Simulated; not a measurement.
All numbers below come from DFT PBE, scalar-relativistic, plane waves, PAW. All cells share a 420 eV cutoff and Γ-centred k meshes spaced about 0.3 Å⁻¹ or finer (0.25 for metals, 2π included). No spin polarisation.

These relaxed cells of Al2InN3 both derive from the zinc-blende structure, more or less distorted, and differ in how Al and In are arranged on its sites.

Cell 1.

```
Al In N
1.0
    -1.62819    1.62819    6.93773
     1.62819   -1.62819    6.93773
     1.62819    1.62819   -6.93773
Al In N
2 1 3
Cartesian
  0.0000 0.0000 9.3637
  0.0000 0.0000 4.5118
  0.0000 0.0000 0.0000
  1.6282 0.0000 5.5303
  1.6282 0.0000 1.4074
  0.0000 1.6282 3.4689
```

Cell 2.

```
Al In N
1.0
     3.25450    0.00000    0.00000
    -1.62725    2.81848    0.00000
     0.00000    0.00000    8.08284
Al In N
2 1 3
Direct
  0.33333 0.66667 0.01311
  0.66667 0.33333 0.32297
  0.00000 0.00000 0.66971
  0.00000 0.00000 0.94152
  0.33333 0.66667 0.24843
  0.66667 0.33333 0.55427
```

Problem. Which of the two orders is favoured, and by what margin per atom?

Solution. Cell 1 (I-4m2) is lower; cell 2 (P3m1) lies 50 meV/atom higher. Cell 1, 12.3 Å³/atom, gap 1.64 eV on its mesh: Al is surrounded by 4 N at 1.92–1.93 Å; In has 4 N at 2.15 Å; N on a site of symmetry 2mm is surrounded by 2 Al at 1.92 Å and 2 In at 2.15 Å; N on a site of symmetry -4m2 has 4 Al at 1.93 Å. Cell 2, 12.4 Å³/atom, gap 1.10 eV on its mesh: around Al on its first site lie 4 N at 1.90–1.97 Å; Al on its second site is surrounded by 4 N at 1.87–1.97 Å; around In lie 4 N at 2.10–2.20 Å; N on its first site has 3 Al at 1.97 Å and 1 In at 2.20 Å; 2 more sites not described. Another cell of the search lies lower still, by 64 meV/atom.

Kohn–Sham gaps at this level usually fall short of measured ones. Cells relaxed within their symmetry can be saddle points. Other orderings may lie lower.

Cost: 3 of the runs behind this (PBE cell relaxation; inputs of 6 to 12 atoms) took 95 s to 2.9 min of wall time each, on one thread of Intel Xeon at 2.5 GHz (Skylake/Cascade Lake). Launch command: `dft run input.yaml --threads 1 --pin off --max-ram 2560MiB --backend cpu --events-out ev --progress --plain --runs-dir out`. The hosts were shared, and the program was a development build.
